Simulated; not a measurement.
A trial structure of HfTe5Mo was built thus: species swapped into a database cell of TlAsPd5 (P4/mmm, No. 123), with Hf on the Tl sites, Mo on the As sites and Te on the Pd sites. The dimensions are guesses.

Space group P4/mmm (No. 123). a = 4.739 Å, b = 4.739 Å, c = 8.335 Å, α = 90.00°, β = 90.00°, γ = 90.00°
```json
{"atom": "Hf", "site": "1c", "symmetry": "4/mmm", "x": "0.5000", "y": "0.5000", "z": "0.0000"}
{"atom": "Te", "site": "1a", "symmetry": "4/mmm", "x": "0.0000", "y": "0.0000", "z": "0.0000"}
{"atom": "Te", "site": "4i", "symmetry": "2mm.", "x": "0.0000", "y": "0.5000", "z": "0.2928"}
{"atom": "Mo", "site": "1b", "symmetry": "4/mmm", "x": "0.0000", "y": "0.0000", "z": "0.5000"}
```

Method: DFT PBE, scalar-relativistic, plane waves, PAW. Cutoff 420 eV, Gaussian smearing, Γ-centred meshes. Cell and atoms relax first on a coarse mesh, the cell is then made exact in the group found at 0.06 to 0.08 Å, and last on a converged mesh; the steps can't lower the symmetry of their start. A test start found moments, so the last steps have collinear spin.

A guess keeps its type if space group and coordination stay and the shape of the cell changes little (axis ratios within about 15 %, angles within 6°); the volume may change.

Task: Does it keep its structure type, or change into something else?

Result: It keeps its type. The symmetry stays P4/mmm (No. 123). The volume per atom shrinks by 4.9 %, from 26.7 to 25.4 Å³. The shortest distance goes from 2.93 Å (Te–Mo) to 2.85 Å (Te–Mo). The ratio c/a of the conventional cell changes by a factor of 1.02. Counting neighbours within 15 % of an atom's shortest distance, the start has Hf 12, Mo 8, Te 6/12 and the end Hf 12, Mo 8, Te 6/12.

The last run used collinear spin, an 8×8×4 mesh (in the run's order of axes) for its 7-atom cell and Gaussian smearing of 0.10 eV. Spin–orbit coupling, which can matter for Hf and Te, is left out. The magnetic state reached may not be the lowest. A structure relaxed within its symmetry needn't be a true minimum. Another cell of the same search, in P2_1/m, lies 0.56 eV/atom lower, so this cell isn't the stable form at this level.

In counts of neighbours, a slash parts the counts of unlike sites.

Wall-clock times, where recorded: PBE single point (7 atoms), 33 s on one thread; PBE cell relaxation (3 runs, 7 to 14 atoms), 73 s to 11 min each on 1 to 4 threads. They ran on Intel Xeon Platinum 8259CL (Skylake/Cascade Lake). Launch command of the longest: `dft run input.yaml --threads 1 --pin off --max-ram 2560MiB --backend cpu --events-out ev --progress --plain --runs-dir out`. This isn't a like-for-like benchmark. The hosts were shared, and the program was a development build.
